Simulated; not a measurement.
## What strain does to BeS (zincblende)

BeS built on the zincblende prototype, relaxed with r2SCAN in a PAW code. The symmetry is F-43m (No. 216, cubic); conventional cell a = 4.869 Å, 14.43 Å³ an atom. Be has 4 S at 2.11 Å; S has 4 Be at 2.11 Å.

The axes x, y and z are those of this cell:
```xyz
2
Lattice="0.0000 2.4343 2.4343 2.4343 0.0000 2.4343 2.4343 2.4343 0.0000" Properties=species:S:1:pos:R:3 pbc="T T T"
Be    0.0000    0.0000    0.0000
S     1.2172    1.2172    1.2172
```

Unstrained: The PBE gap is indirect, 3.135 eV (Γ to X), below the direct gap of 5.617 eV at Γ–K (0.10 of the way from Γ). With r2SCAN the valence top lies at Γ and the conduction bottom at X, 3.589 eV higher; the smallest vertical gap, at Γ, is 6.234 eV. The HSE06 gap is indirect, 4.085 eV (Γ to X), below the direct gap of 6.804 eV at Γ–K (0.10 of the way from Γ). Meshes: PBE 10×10×10, r2SCAN 10×10×10, HSE06 6×6×6. Strains are changes of length per length, and xy shears are angles. After each strain the atoms were relaxed again with r2SCAN within the symmetry that the strain leaves, so tilts or polar shifts that break it weren't tested; points keep the names that they have in the unstrained zone. No spin polarisation and no zero-point or thermal motion.

Changes of the least gap in eV (an overlap counts as a negative gap):
```json
{"strain": "epitaxial -0.47 % in the plane normal to [111], free normal strain +0.17 %", "volume change (%)": "-0.8", "space group": "R3m", "PBE": "-0.033", "r2SCAN": "-0.034", "HSE06": "-0.034", "energy rise, r2SCAN (meV/atom)": "0.5"}
{"strain": "xy shear, engineering strain (angle) +3.9 %", "volume change (%)": "0.0", "space group": "Imm2", "PBE": "-0.192", "r2SCAN": "-0.205", "HSE06": "-0.198", "energy rise, r2SCAN (meV/atom)": "6.0"}
{"strain": "biaxial -3.24 % in x and y, z held", "volume change (%)": "-6.4", "space group": "I-4m2", "PBE": "-0.309", "r2SCAN": "-0.316", "HSE06": "-0.319", "energy rise, r2SCAN (meV/atom)": "23.1"}
```

Epitaxial -0.47 % in the plane normal to [111], free normal strain +0.17 %. HSE06: the gap goes from 4.085 to 4.051 eV (-0.034 eV); with r2SCAN the top three valence levels at Γ, degenerate before, become 2+1 from the top over 50 meV. Stress change with r2SCAN, compression positive: xx +0.76, yy +0.76, zz +0.76, xy -0.38, xz -0.38, yz -0.38 GPa.

Xy shear, engineering strain (angle) +3.9 %. HSE06: the gap goes from 4.085 to 3.887 eV (-0.198 eV); with r2SCAN the top three valence levels at Γ, degenerate before, become 1+1+1 from the top over 293 meV. Stress change with r2SCAN, compression positive: xx +0.15, yy +0.15, zz -0.01, xy -3.41 GPa.

Biaxial -3.24 % in x and y, z held. HSE06: the gap goes from 4.085 to 3.766 eV (-0.319 eV); with r2SCAN the top three valence levels at Γ, degenerate before, become 2+1 from the top over 205 meV. Stress change with r2SCAN, compression positive: xx +8.48, yy +8.48, zz +4.79 GPa.

The meshes of the hybrids are coarse, so their gaps aren't converged to the digits shown.

The splittings at Γ are without spin-orbit coupling, which regroups them where it is of like size or larger.

Wall time of the runs with 2 atoms in the input: PBE single point (4 runs), 1 to 1.9 s each; r2SCAN single point (4 runs), 2.3 to 4.3 s each; HSE06 single point (4 runs), 14 to 37 s each. They ran on 2 to 4 threads (processor not recorded). Launch command of the longest: `dft run input.yaml --threads 2 --pin off --max-ram 2211MiB --backend cpu --events-out ev --progress --plain --runs-dir out`. The times give a sense of scale, and aren't a controlled comparison. The program was a development build.
